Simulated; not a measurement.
# VN: from a first guess to the relaxed zincblende type

First guess:

```
CELL_PARAMETERS angstrom
0.00000 2.23228 2.23228
2.23228 0.00000 2.23228
2.23228 2.23228 0.00000
ATOMIC_POSITIONS crystal
V 0.00000 0.00000 0.00000
N 0.25000 0.25000 0.25000
```

Theory: DFT, PBE, PAW with the program's default frozen-core files, scalar-relativistic.

Cell and atoms relax within the symmetry of the start on a 13×13×13 k mesh with 0.03 eV Fermi–Dirac smearing, from parallel moments.

The start is built from a prototype, known or not as a phase of this compound; the cutoff is 420 eV.

The magnetic state is the one reached from parallel moments; other orders may lie lower.

Task: What is the pressure of the first guess?

Result: -3.10 GPa.

Task: What does it relax to?

Result: a = 4.443 Å, b = 4.443 Å, c = 4.443 Å, α = 90.00°, β = 90.00°, γ = 90.00° (conventional cell), 10.96 Å³ per atom:
```xyz
2
Lattice="0.0000 2.2215 2.2215 2.2215 0.0000 2.2215 2.2215 2.2215 0.0000" Properties=species:S:1:pos:R:3 pbc="T T T"
V     0.0000    0.0000    0.0000
N     1.1107    1.1107    1.1107
```

Task: How much energy does the relaxation release?

Result: 2 meV/atom.

Task: What moment does the relaxed primitive cell (2 atoms) carry?

Result: 0.76 μB.

Time and hardware: the run behind this (2 atoms in its input) took 28 s (wall time) on one thread of Arm Neoverse V1. Command: `dft run input.yaml --threads 1 --pin off --max-ram 3072MiB --backend cpu --events-out ev --progress --plain --runs-dir out`. The host was shared with other jobs. The program was a development build.
